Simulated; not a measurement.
Method: DFT PBE, scalar-relativistic, plane waves, PAW. All cells share a 420 eV cutoff and Γ-centred k meshes spaced at most about 0.3 Å⁻¹ (about 0.25 or finer for metals, 2π included). No spin polarisation in the final relaxations.

These are static total energies at zero pressure.

Two forms of ZrPdSe₃ were relaxed alike.

A.

```xyz
5
Lattice="4.8575 0.0000 0.0000 0.0000 4.8575 0.0000 0.0000 0.0000 4.8575" Properties=species:S:1:pos:R:3 pbc="T T T"
Zr    2.4288    2.4288    2.4288
Pd    0.0000    0.0000    0.0000
Se    2.4288    0.0000    0.0000
Se    0.0000    2.4288    0.0000
Se    0.0000    0.0000    2.4288
```

B.

```xyz
5
Lattice="4.0849 0.0000 0.0000 0.0000 4.0849 0.0000 0.0000 0.0000 7.0007" Properties=species:S:1:pos:R:3 pbc="T T T"
Zr    0.0000    0.0000    1.2525
Pd    2.0424    2.0424    4.6967
Se    0.0000    2.0424    3.1278
Se    2.0424    0.0000    3.1278
Se    2.0424    2.0424    0.2045
```

Question: Which would you expect to be lower, and how large is the difference?

Answer: B is lower, by 0.57 eV/atom. A has the cubic perovskite type, space group Pm-3m (No. 221), 22.9 Å³/atom and no gap on its mesh; B has space group P4mm (No. 99), 23.4 Å³/atom and no gap. Counting Se atoms around Pd and Zr (those within 1.25 times the shortest such distance or 1.15 times the sum of covalent radii; a plus sign parts nearer from farther groups), A has Zr 12, Pd 6 and B has Zr 4+4, Pd 5. In A, Zr is surrounded by 12 Se at 3.43 Å; Pd has 6 Se at 2.43 Å; around Se lie 2 Pd at 2.43 Å, 4 Zr at 3.43 Å and 8 Se at 3.43 Å. In B, Zr is surrounded by 4 Se at 2.77 Å and 4 Se at 3.07 Å; Pd has 5 Se at 2.51–2.58 Å; Se on a site of symmetry 2mm has 2 Pd at 2.58 Å, 2 Zr at 2.77 Å and 4 Se at 2.89 Å; 1 more site not described. Both come from invented guesses.

Cells relaxed within their symmetry can be saddle points.

Of two of the runs behind this (PBE cell relaxation; inputs of 5 atoms), the shorter took 46 s of wall time and the longer 5.8 min, on one thread of Arm Neoverse V1. Launch command: `dft run input.yaml --threads 1 --pin off --max-ram 2560MiB --backend cpu --events-out ev --progress --plain --runs-dir out`. The hosts were shared, and the program was a development build.
